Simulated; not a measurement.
All numbers below come from DFT PBE, scalar-relativistic, plane waves, PAW. Several structures of Ga3S2 were relaxed, and the powder pattern of one of them was computed from 10° to 70° in 2θ (λ = 1.5406 Å; lines under 1 % are left out).

Cu Kα1 powder pattern (kinematic, no thermal factors).
```csv
2θ (°),relative intensity
17.60,33
30.74,100
35.64,85
40.02,16
51.29,58
54.65,8
60.99,41
64.02,19
66.97,3
```

Task: Which structure gives it?
A.

```cif
data_structure
_symmetry_space_group_name_H-M 'Pm-3m'
_symmetry_Int_Tables_number 221
_cell_length_a 5.0341
_cell_length_b 5.0341
_cell_length_c 5.0341
_cell_angle_alpha 90.000
_cell_angle_beta 90.000
_cell_angle_gamma 90.000
_cell_volume 127.57
loop_
_atom_site_label
_atom_site_type_symbol
_atom_site_symmetry_multiplicity
_atom_site_Wyckoff_symbol
_atom_site_fract_x
_atom_site_fract_y
_atom_site_fract_z
_atom_site_occupancy
Ga1 Ga 3 c 0.00000 0.50000 0.50000 1
S1 S 1 b 0.50000 0.50000 0.50000 1
S2 S 1 a 0.00000 0.00000 0.00000 1
```

B.

```cif
data_structure
_symmetry_space_group_name_H-M 'P-6m2'
_symmetry_Int_Tables_number 187
_cell_length_a 4.3357
_cell_length_b 4.3357
_cell_length_c 6.7495
_cell_angle_alpha 90.000
_cell_angle_beta 90.000
_cell_angle_gamma 120.000
_cell_volume 109.88
loop_
_atom_site_label
_atom_site_type_symbol
_atom_site_symmetry_multiplicity
_atom_site_Wyckoff_symbol
_atom_site_fract_x
_atom_site_fract_y
_atom_site_fract_z
_atom_site_occupancy
Ga1 Ga 2 i 0.66667 0.33333 0.20723 1
Ga2 Ga 1 b 0.00000 0.00000 0.50000 1
S1 S 1 a 0.00000 0.00000 0.00000 1
S2 S 1 d 0.33333 0.66667 0.50000 1
```

C.

```cif
data_structure
_symmetry_space_group_name_H-M 'Pn-3m:1'
_symmetry_Int_Tables_number 224
_cell_length_a 6.2994
_cell_length_b 6.2994
_cell_length_c 6.2994
_cell_angle_alpha 90.000
_cell_angle_beta 90.000
_cell_angle_gamma 90.000
_cell_volume 249.98
loop_
_atom_site_label
_atom_site_type_symbol
_atom_site_symmetry_multiplicity
_atom_site_Wyckoff_symbol
_atom_site_fract_x
_atom_site_fract_y
_atom_site_fract_z
_atom_site_occupancy
Ga1 Ga 6 d 0.00000 0.50000 0.50000 1
S1 S 4 b 0.25000 0.25000 0.25000 1
```

D.

```cif
data_structure
_symmetry_space_group_name_H-M 'I4/mmm'
_symmetry_Int_Tables_number 139
_cell_length_a 5.2079
_cell_length_b 5.2079
_cell_length_c 7.4593
_cell_angle_alpha 90.000
_cell_angle_beta 90.000
_cell_angle_gamma 90.000
_cell_volume 202.31
loop_
_atom_site_label
_atom_site_type_symbol
_atom_site_symmetry_multiplicity
_atom_site_Wyckoff_symbol
_atom_site_fract_x
_atom_site_fract_y
_atom_site_fract_z
_atom_site_occupancy
Ga1 Ga 4 c 0.00000 0.50000 0.00000 1
Ga2 Ga 2 b 0.50000 0.50000 0.00000 1
S1 S 4 e 0.50000 0.50000 0.32109 1
```

Result: A. Its strongest line, at 2θ = 30.74°, has d = λ/(2 sin θ) = 2.906 Å and is the (1 1 1) reflection of the conventional Pm-3m cell with a = 5.034 Å. The others have their strongest lines at 35.7° (B); 40.5° (C); 34.4° (D).

The cells needn't be stable.
